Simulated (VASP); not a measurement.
Wanted: the native input for a VASP 6.6.1 run.

```
Task                   : single point
Functional             : PBE
Potentials or basis    : VASP PAW PBE potentials, release 64 (Cd, O)
Cutoff                 : 520 eV
k mesh                 : 14 × 14 × 14
Occupations            : gaussian, width 0.1 eV
Spin                   : no spin polarisation
Dipole correction      : no
Further INCAR settings : ALGO = Normal; EDIFF = 1e-07; NBANDS = 19
```

The structure of CdO2 lies in POSCAR:

```
CdO2
1.0
    0.0000000000      2.6804768042      2.6804768042
    2.6804768042      0.0000000000      2.6804768042
    2.6804768042      2.6804768042      0.0000000000
Cd O
1 2
Direct
    0.0000000000      0.0000000000      0.0000000000
    0.2500000000      0.2500000000      0.2500000000
    0.7500000000      0.7500000000      0.7500000000
```

The cell was built by a generator and needn't be a form met in nature.

These files were run (other wordings do the same):

INCAR

```
PREC = Accurate ; ENCUT = 520
EDIFF = 1E-7 ; ISMEAR = 0
SIGMA = 0.1 ; LREAL = False
LASPH = True ; NELM = 100
ALGO = Normal ; ISIF = 2
LWAVE = False ; LCHARG = False
GGA = PE ; NBANDS = 19
```

KPOINTS

```
regular mesh
0
Gamma
  14 14 14
```

Potentials or basis: VASP PAW PBE potentials, release 64 (Cd, O).

Command:

```console
$ cat potpaw_PBE.64/Cd/POTCAR potpaw_PBE.64/O/POTCAR > POTCAR
$ mpirun -np 1 vasp_std > vasp.out
```

Results of the run:

| Quantity | Value |
| --- | --- |
| Pressure | 1.3 GPa |
| Band gap on the k mesh | none (metal or under the smearing width) |

Run time: 45 s on 1 thread of AMD EPYC 9R45 (Zen 5), on a shared host, peak memory 0.17 GiB.
